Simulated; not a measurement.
Computed with an electronic-structure code (plane waves, PAW, 420 eV cutoff): PBE+U (U_eff = 6 eV on X's open shell), scalar-relativistic, collinear spin, Γ-centred 6×6×6 mesh, 0.05 eV Gaussian smearing. The datasets are the program's generated set soft_2.

A compound NaXSe2 has these computed properties.

| Property | Result |
| --- | --- |
| Space group | R-3m (No. 166) |
| Conventional cell | a = 4.193 Å, b = 4.193 Å, c = 21.019 Å, α = 90.00°, β = 90.00°, γ = 120.00° |
| Volume | 26.67 Å³/atom |
| Band gap | 1.58 eV |
| Smallest direct gap | 2.45 eV (over both spins) |
| Magnetic state | ferromagnetic |
| Site spin moments | X 7.01 μB |
| Spin moment of the cell | 7.00 μB |
| Bader charges | Na 0.85; X 1.80; Se -1.32 e |
| f electrons (orthogonalised atomic orbitals) | X 7.04 |
| Bulk modulus (Birch–Murnaghan) | 36 GPa |
| Pressure derivative B0′ | 4.6 |

Sites: Na on 3b, X on 3a, Se on 6c.

Question: Which element is X?
A. Gd
B. Dy
C. Sm
D. Eu

Answer: A. X is Gd, so the compound is NaGdSe2.

The start was a prototype's sites filled with these elements, not a measured cell.

Spin–orbit coupling, which matters for such heavy elements, is left out. The run wasn't fully tested for a lower electronic state. Site moments are of spin, integrated over atomic spheres.

Cost: 8 of the runs behind this (inputs of 4 atoms) took 39 to 51 s of wall time each (median 47 s), on 2 threads of Arm Neoverse V2. Launch command: `dft run input.yaml --threads 2 --pin off --max-ram 2662MiB --backend cpu --events-out ev --progress --plain --runs-dir out`. The hosts were shared, and the program was a development build.
